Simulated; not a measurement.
input.yaml

```yaml
crystal:
  lattice:
    - [2.9619278092, 0.0, 0.0]
    - [-1.4809639046, 2.565104727, 0.0]
    - [0.0, 0.0, 4.6901341101]
  atoms:
    - { symbol: Ti, position: [0.3333333333, 0.6666666667, 0.25] }
    - { symbol: Ti, position: [0.6666666667, 0.3333333333, 0.75] }
hamiltonian:
  xc: blyp
  pseudopotentials:
    kind: paw_fr
    paw:
      Ti: "pseudopotentials/Ti.paw"
basis:
  ecutwfc: 420
  fft_grid_basis: typed
kpoints:
  mp_grid: { grid: [12, 12, 7], shift: [0, 0, 0] }
magnetization:
  noncollinear: true
  spin_orbit: true
scf:
  occupations: { method: fermi_dirac, width: 0.1 }
```

and its output:

```
Engine: dft, x86_64-unknown-linux-gnu
Pseudopotentials: kind: paw_fr
Pseudopotential: Ti, paw_fr, valence charge 12, recommended cutoff 420 eV (normal) 
Functional definition: BLYP
  parameter beta = 0.0042
  parameter a = 0.04918
  parameter b = 0.132
  parameter c = 0.2533
  parameter d = 0.349
  exchange = b88_x(beta = beta)
  correlation = lyp_c(a = a, b = b, c = c, d = d)
non-collinear run that drives no moment, with spin-orbit: no starting moment large enough to seed its density (crystal.atoms[].spin), no starting occupations that ask for one, no magnetisation constraint and no magnetic field, so the semilocal B_xc is pinned to zero
Crystal: 2 atoms, lattice volume = 35.634 Å³
Basis set: ecut = 420 eV, 687 PW (Γ), exchange–correlation on 40×40×64 points (8 copies of the dense FFT grid, shifted against one another)
Bands: 32, of which v1, the nominal top of the filled ones, is band 24 counted from 1 (23 counted from 0)
Symmetry: 24 space group operations + 24 with time reversal
Magnetic group: BNS 194.264 (UNI 1494), of the structure as read, at distance tolerance 3.3e-5 Å
k-points: 76 of 1008
Projection manifold: j_resolved (fully-relativistic pseudo-atomic orbitals)
Non-local potential: Ti, projectors of the file, l = 0: 3, l = 1: 4, l = 2: 6, l = 3: 2
PAW form: soft (Blöchl's): semilocal exchange-correlation on the pseudo side does not see the compensation charge
PAW frozen core: Ti, regenerated for the run's functional, and the local potential with it (the file was generated under x = pbe(κ = 0.804, μ = 0.2195149727645171), c = pbe(β = 0.06672455060314922))
PAW one-centre angular grid: Ti, 590 points (default); XC on 173 of its mesh's 2605 points in the sphere
Initial density: superposition of atomic densities (chi_scale 0.1, normalization cell)
Initial wavefunctions: pseudopotential atomic-orbital guess
Functional: x = b88, c = lyp
SCF iter   1: F=—  HF=-5012.158259 eV  |F-HF|=—  |Δ(HF+E_count)|=         —  Δρ=4.29e-2  dr2=6.85e-1  dr2_m=0.00e0 (ungated)  ethr=3.10e-3  |M|=0.00e0 ∫|m|=0.00e0 μB  |m|>n=0.0e0 m-floor=0.0e0 τ_xc=0.0e0  β_m=0.30  ⟨swp⟩=4.8  Hψ=5800  notcnv=0
SCF iter   2: F=—  HF=-5012.024499 eV  |F-HF|=—  |Δ(HF+E_count)|=   1.34e-1  Δρ=2.71e-2  dr2=2.82e-1  dr2_m=0.00e0 (ungated)  ethr=2.86e-3  |M|=0.00e0 ∫|m|=0.00e0 μB  |m|>n=0.0e0 m-floor=0.0e0 τ_xc=0.0e0  β_m=0.53  ⟨swp⟩=2.0  Hψ=1700  notcnv=0
SCF iter   3: F=—  HF=-5011.967170 eV  |F-HF|=—  |Δ(HF+E_count)|=   5.73e-2  Δρ=5.32e-3  dr2=5.68e-3  dr2_m=0.00e0 (ungated)  ethr=1.18e-3  |M|=0.00e0 ∫|m|=0.00e0 μB  |m|>n=0.0e0 m-floor=0.0e0 τ_xc=0.0e0  β_m=0.71  ⟨swp⟩=3.1  Hψ=2320  notcnv=0
SCF iter   4: F=—  HF=-5011.970411 eV  |F-HF|=—  |Δ(HF+E_count)|=   3.24e-3  Δρ=1.58e-3  dr2=8.58e-4  dr2_m=0.00e0 (ungated)  ethr=2.37e-5  |M|=0.00e0 ∫|m|=0.00e0 μB  |m|>n=0.0e0 m-floor=0.0e0 τ_xc=0.0e0  β_m=0.71  ⟨swp⟩=2.0  Hψ=2307  notcnv=0
SCF iter   5: F=—  HF=-5011.970314 eV  |F-HF|=—  |Δ(HF+E_count)|=   9.67e-5  Δρ=1.72e-4  dr2=5.08e-6  dr2_m=0.00e0 (ungated)  ethr=3.57e-6  |M|=0.00e0 ∫|m|=0.00e0 μB  |m|>n=0.0e0 m-floor=0.0e0 τ_xc=0.0e0  β_m=0.73  ⟨swp⟩=3.0  Hψ=2520  notcnv=0
SCF iter   6: F=—  HF=-5011.970324 eV  |F-HF|=—  |Δ(HF+E_count)|=   9.61e-6  Δρ=7.96e-5  dr2=2.05e-6  dr2_m=0.00e0 (ungated)  ethr=2.12e-8  |M|=0.00e0 ∫|m|=0.00e0 μB  |m|>n=0.0e0 m-floor=0.0e0 τ_xc=0.0e0  β_m=0.80  ⟨swp⟩=3.1  Hψ=2591  notcnv=0
SCF iter   7: F=-5011.970324 eV  HF=-5011.970324 eV  |F-HF|=5.63e-9  |Δ(HF+E_count)|=   3.30e-7  Δρ=8.43e-6  dr2=2.43e-8  dr2_m=0.00e0 (ungated)  ethr=4.17e-10  |M|=0.00e0 ∫|m|=0.00e0 μB  |m|>n=0.0e0 m-floor=0.0e0 τ_xc=0.0e0  ⟨swp⟩=1.0  Hψ=4065  notcnv=0
SCF 1 converged in 7 iterations: F = -5011.970324 eV  dr2 = 2.43e-8
SCF converged after 7 iterations
Magnetization: |M| = 0.0000 μB,  M = (+0.0000, +0.0000, +0.0000) μB
Absolute magnetization: 0.0000 μB (∫|m|)
  site 0: m = (+0.0000, +0.0000, +0.0000) μB, |m| = 0.0000 μB  (R = 1.20 Å)
  site 1: m = (+0.0000, +0.0000, +0.0000) μB, |m| = 0.0000 μB  (R = 1.20 Å)
Free energy (F): -5011.970324 eV
Harris-Foulkes:  -5011.970324 eV  (|F-HF|=5.63e-9)
Internal energy: -5011.888274 eV  (E = F + TS)
E sigma→0 (E₀):  -5011.929299 eV
Entropy (-TS):   -0.082050 eV (-41.025 meV/atom)
Fermi energy:    13.403647 eV
--- Per-component energies (eV) ---
  E_band       = -313.253473
  E_kinetic    = 544.673186
  E_local      = -1660.466788  (includes V_loc(G=0)·N_el)
  E_nonlocal   = 16.911919
  E_hartree    = 682.492250
  E_xc         = -190.699982
  E_vxc        = -238.524147  (∫ρ·V_xc dr)
  E_paw        = -2112.223536  (= ΣΔE_a)
  E_vpaw       = -340.839867  (= ΣTr[D̂ρ^β])
  E_aug_tail   = 0.000221  (compensation charges beyond the density's cutoff)
  E_ewald      = -2292.608972
  E_core_change = 0.033427  (= ΣΔE_core)
  E_smearing   = -0.082050  (= −TS)
  E_closure    = 0.000000  (closes the sum)
  Σ components = -5011.970324   (vs F -5011.970324, Δ=0.00e0)
```

Timing: the run behind this (2 atoms in its input) took 16 s (wall time) on one thread (processor not recorded). The program was a development build.
